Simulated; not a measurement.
**Structure search for Lu2SiNF2**

The calculation used DFT PBE, scalar-relativistic, plane waves, PAW. Settings: cutoff 420 eV, Γ-centred meshes spaced at most about 0.3 Å⁻¹, and about 0.25 Å⁻¹ or finer for metals (2π included), Gaussian smearing. No spin polarisation.

The zero of energy is the elements' standard structures at the same level (F₂, N₂ as molecules); no fitted shifts are applied.

These are static total energies at zero pressure. Only the structures computed here compete, so a lower one can exist. No dispersion correction is applied, so the spacing and binding between layers, chains or molecules are poorly described (P4mm at 22.5 Å³/atom), and this can change margins and order among such cells. In P-4m2, P4mm at 15.0 Å³/atom, P4mm at 22.5 Å³/atom an odd number of electrons in the primitive cell allows no gap without spin; a larger cell or a magnetic state could open one.

Invented guesses were relaxed alike, and ends that match in structure were merged. ΔE counts from the first row. Coordination counts F or N atoms around Lu and Si (for each partner element, those within 1.25 times its shortest distance or 1.15 times the sum of covalent radii, where it is the nearest in units of that sum or under 1.3; a plus sign parts groups by distance over the sum of covalent radii; the shortest distance is added where it exceeds 1.18 times the sum of covalent radii; a slash parts the counts of unlike sites). The ends were matched against large subsets of the Crystallography Open Database and the Materials Project, so a missing match doesn't prove that a structure is unreported.

```csv
#,reached from,type and space group,atoms,Å³/atom,coordination,ΔE (meV/atom),gap on mesh (eV),in databases
1,LiNi2O2F type (P4/nmm),P4/nmm (No. 129),12,14.1,"Lu 5/1+5, Si 1",0,0.00,no match
2,Nd2FeSi2Ru type (P-4m2),P-4m2 (No. 115),6,13.7,"Lu 7, Si 4 from 2.3 Å",63,0.00,no match
3,LaGdCl2O2 type (P4mm),P4mm (No. 99),6,15.0,"Lu 1/8, Si 4 from 2.4 Å",126,0.00,no match
4,LaYMn2Si2 type (P4mm),P4mm (No. 99),6,22.5,"Lu 4+2, Si 4+1 from 3.1 Å",498,0.00,no match
```

The lowest: Space group P4/nmm (No. 129), tetragonal, a = 3.325 Å, c = 15.325 Å. Lu on its first site is surrounded by 1 N at 2.11 Å, 5 F at 2.64–2.69 Å and 4 Si at 2.95 Å; Lu on its second site has 1 F at 2.26 Å and 4 F at 2.53 Å; Si is surrounded by 1 N at 1.74 Å, 4 N at 2.37 Å and 4 Lu at 2.95 Å; around N lie 1 Si at 1.74 Å and 1 Lu at 2.11 Å; F on its first site has 1 Lu at 2.26 Å, 4 Lu at 2.69 Å and 4 F at 2.70 Å; 1 more site not described. Its energy over the elements is −1.59 eV/atom. Whether it is stable depends on the other phases of the system, which aren't compared here. An observed structure of this formula, if there is one, may be missing.

```cif
data_structure
_symmetry_space_group_name_H-M 'P 1'
_symmetry_Int_Tables_number 1
_cell_length_a 3.3245
_cell_length_b 3.3245
_cell_length_c 15.3248
_cell_angle_alpha 90.000
_cell_angle_beta 90.000
_cell_angle_gamma 90.000
_cell_volume 169.38
loop_
_atom_site_label
_atom_site_type_symbol
_atom_site_fract_x
_atom_site_fract_y
_atom_site_fract_z
_atom_site_occupancy
Lu1 Lu 0.00000 0.50000 0.68385 1
Lu2 Lu 0.50000 0.00000 0.91703 1
Lu3 Lu 0.00000 0.50000 0.08297 1
Lu4 Lu 0.50000 0.00000 0.31616 1
Si1 Si 0.00000 0.50000 0.43233 1
Si2 Si 0.50000 0.00000 0.56767 1
N1 N 0.50000 0.00000 0.45394 1
N2 N 0.00000 0.50000 0.54606 1
F1 F 0.50000 0.00000 0.76961 1
F2 F 0.00000 0.50000 0.85584 1
F3 F 0.50000 0.00000 0.14416 1
F4 F 0.00000 0.50000 0.23039 1
```

The second: Space group P-4m2 (No. 115), tetragonal, a = 3.262 Å, c = 7.713 Å. Lu is surrounded by 5 F at 2.44–2.53 Å, 2 N at 2.67 Å and 2 Si at 2.67 Å; around Si lie 4 N at 2.31 Å and 4 Lu at 2.67 Å; N has 4 Si at 2.31 Å and 4 Lu at 2.67 Å; F is surrounded by 5 Lu at 2.44–2.53 Å and 4 F at 2.69 Å. Counting F or N atoms around Lu and Si, the first has Lu 5/1+5, Si 1 and the second has Lu 7, Si 4 from 2.3 Å. Cells relaxed within their symmetry can be saddle points. Some candidate types were left out of the draw beforehand, so a known form may be missing.
